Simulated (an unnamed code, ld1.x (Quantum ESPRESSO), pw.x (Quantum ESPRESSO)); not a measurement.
**Equation-of-state test of one TM potential (rubidium)**

Rb (Z = 37), norm-conserving Troullier–Martins (Kleinman–Bylander form), made with ld1.x (Quantum ESPRESSO) 7.5 (LDA (PW92), scalar-relativistic). Core [Kr], reference 5s1 5p0. Waves: 5p (bound, empty): rc 3.84 bohr; 4d channel at 0.1 Ry: rc 3.38 bohr; 5s (bound): rc 3.84 bohr. Local part: the s channel. Core correction: none.

Atomic tests: cutoffs needed: 6 Ry and 6 Ry (the cutoffs (Ry, on a coarse ladder) from which the occupation-weighted sum of valence levels, in a spherical-Bessel basis at the reference potential, stays within 10 and 1 mRy of its value at 400 Ry); ghost test: no extra level below or beside the all-electron valence levels (p, d, s, f tested) (spherical-Bessel basis up to 400 Ry, 20 bohr box); largest excitation error: +69 meV (all-electron minus pseudo) for 5s0 5p1, out of 2 test configurations.

Crystal test: fcc Rb in pw.x 7.5, no spin, 9³ k-points, Fermi–Dirac smearing 0.01 Ry, cutoffs 35/140 Ry. The reference is all-electron LAPW (unnamed code) with the same functional, mesh and smearing; V0 and B0 come from Birch–Murnaghan fits to the pressures at five volumes. Errors are pseudo minus all-electron; Δ is the rms difference of the E(V) curves that follow from these fits, minima aligned, over ±6 % about the mean V0. Mesh and smearing are coarse, so the numbers serve the comparison and aren't converged zero-temperature values; the lattice is a test structure that the element need not adopt.

```json
{"V (Å³/atom)": "74.322", "P all-electron (GPa)": "0.18", "P pseudo (GPa)": "-0.16"}
{"V (Å³/atom)": "76.278", "P all-electron (GPa)": "0.08", "P pseudo (GPa)": "-0.22"}
{"V (Å³/atom)": "78.234", "P all-electron (GPa)": "-0.01", "P pseudo (GPa)": "-0.28"}
{"V (Å³/atom)": "80.190", "P all-electron (GPa)": "-0.09", "P pseudo (GPa)": "-0.34"}
{"V (Å³/atom)": "82.146", "P all-electron (GPa)": "-0.16", "P pseudo (GPa)": "-0.38"}
```

All-electron: a0 = 6.782 Å (V0 = 77.97 Å³/atom), B0 = 3.5 GPa.

Pseudopotential: mean pressure error (GPa): -0.28. The pressure does not cross zero within the volumes sampled, so no fit is given. This is a poor potential for the solid.

Problem. At the middle volume, how do free energy and pressure move when the wave cutoff is lowered (ecutrho kept at four times it)?

Solution.

| cutoff (Ry) | shift of F (meV/atom) | shift of P (GPa) |
| --- | --- | --- |
| 16 | +0.3 | +0.00 |
| 21 | +0.1 | +0.00 |
| 28 | +0.0 | +0.00 |

Input at the middle volume:

```
&control
  calculation='scf', prefix='x', pseudo_dir='./', outdir='./tmp', tstress=.true., disk_io='none'
/
&system
  ibrav=0, nat=1, ntyp=1, ecutwfc=35, ecutrho=140, nbnd=7,
  occupations='smearing', smearing='fd', degauss=0.01
/
&electrons
  conv_thr=1e-09, mixing_beta=0.4, electron_maxstep=70
/
ATOMIC_SPECIES
Rb 1.0 Rb.UPF
CELL_PARAMETERS angstrom
  0.00000000 3.39459927 3.39459927
  3.39459927 0.00000000 3.39459927
  3.39459927 3.39459927 0.00000000
ATOMIC_POSITIONS crystal
Rb 0.0000 0.0000 0.0000
K_POINTS automatic
9 9 9 0 0 0
```

```bash
pw.x < Rb.scf.in > Rb.scf.out
```

Lines of the output:

```
Message from routine setup:
     using ibrav=0 with symmetry is DISCOURAGED, use correct ibrav instead
     lattice parameter (alat)  =       9.0720  a.u.
     unit-cell volume          =     527.9492 (a.u.)^3
     number of electrons       =         1.00
     number of Kohn-Sham states=            7
     kinetic-energy cutoff     =      35.0000  Ry
     charge density cutoff     =     140.0000  Ry
     scf convergence threshold =      1.0E-09
     Exchange-correlation= PW
     number of k points=    35  Fermi-Dirac smearing, width (Ry)=  0.0100
     iteration #  1     ecut=    35.00 Ry     beta= 0.40
     c_bands:  4 eigenvalues not converged
     c_bands:  1 eigenvalues not converged
     c_bands:  1 eigenvalues not converged
     c_bands:  2 eigenvalues not converged
     c_bands:  2 eigenvalues not converged
     c_bands:  1 eigenvalues not converged
     c_bands:  3 eigenvalues not converged
     c_bands:  2 eigenvalues not converged
     [... 12 repeated lines left out ...]
     total energy              =      -0.38247235 Ry
     estimated scf accuracy    <       0.00021549 Ry
     iteration #  2     ecut=    35.00 Ry     beta= 0.40
     total energy              =      -0.38256669 Ry
     estimated scf accuracy    <       0.00008556 Ry
     iteration #  3     ecut=    35.00 Ry     beta= 0.40
     total energy              =      -0.38257534 Ry
     estimated scf accuracy    <          9.2E-09 Ry
     iteration #  4     ecut=    35.00 Ry     beta= 0.40
     [... 3 repeated lines left out ...]
     total energy              =      -0.38257573 Ry
     estimated scf accuracy    <          2.1E-09 Ry
     iteration #  5     ecut=    35.00 Ry     beta= 0.40
     total energy              =      -0.38257574 Ry
     estimated scf accuracy    <          2.2E-09 Ry
     iteration #  6     ecut=    35.00 Ry     beta= 0.40
     the Fermi energy is    -0.4790 ev
!    total energy              =      -0.38257574 Ry
     estimated scf accuracy    <          4.5E-10 Ry
     smearing contrib. (-TS)   =      -0.00374601 Ry
     The total energy is F=E-TS. E is the sum of the following terms:
     one-electron contribution =       0.21880464 Ry
     hartree contribution      =       0.00140475 Ry
     xc contribution           =      -0.24167662 Ry
     ewald contribution        =      -0.35736250 Ry
     convergence has been achieved in   6 iterations
          total   stress  (Ry/bohr**3)                   (kbar)     P=       -2.83
     Message from routine punch:
     Nothing written, as per user request (disk_io='none')
```

The run at the middle volume (35 k-points, 6 iterations) took about 6.4 s on one core of a shared host (Intel(R) Xeon(R) Platinum 8559C, 192 threads, 1488 GiB, load 83).
